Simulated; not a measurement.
**Is this LaY3O6 structure stable?**

The cell was found from a structure generator's guess, not taken from experiment.

These are results of an electronic-structure code, DFT PBE, scalar-relativistic, plane waves, PAW, not measurements. Settings of the last relaxation (10-atom cell): 420 eV, 6×6×2 k points, Gaussian smearing of 0.02 eV, no spin polarisation.

```
La Y O
1.0
     3.74349    0.00000    0.00000
    -1.87174    3.24195    0.00000
     0.00000    0.00000   11.93953
La Y O
1 3 6
Direct
  0.66667 0.33333 0.38047
  0.66667 0.33333 0.87810
  0.33333 0.66667 0.12017
  0.33333 0.66667 0.63648
  0.66667 0.33333 0.16411
  0.66667 0.33333 0.68111
  0.33333 0.66667 0.31298
  0.33333 0.66667 0.82557
  0.00000 0.00000 0.99326
  0.00000 0.00000 0.50775
```

The zero of energy is the elements' standard structures at the same level (O₂ as a molecule); no fitted shifts are applied.

Question: These tests were run: energy against the elements; random kick, then relaxation without symmetry; phonons on a 2×2×1 q mesh. What do they show?

Answer:

```
                                         test                                                                                   result
                  energy against the elements                                                                           −3.455 eV/atom
random kick, then relaxation without symmetry                                                                                  returns
                    phonons on a 2×2×1 q mesh  no imaginary mode on the mesh, but the interpolation dips to 9i cm⁻¹ between its points
```

It fails none of these tests. Whether a mixture of other phases lies lower isn't tested here.

The kick test ran on a coarse mesh. The run for the phonons used a 6×6×2 k mesh.

Wall-clock times, where recorded: PBE single point (10 atoms), 2.5 s; PBE cell relaxation (2 runs, 10 atoms), 18 to 28 s each; PBE phonon run, 6.2 min. They ran on 4 threads of Arm Neoverse V2. Launch command: `dft run input.yaml --threads 4 --pin off --max-ram 8192MiB --backend cpu --events-out ev --progress --plain --runs-dir out`. The times give a sense of scale, and aren't a controlled comparison. The hosts were shared, and the program was a development build.
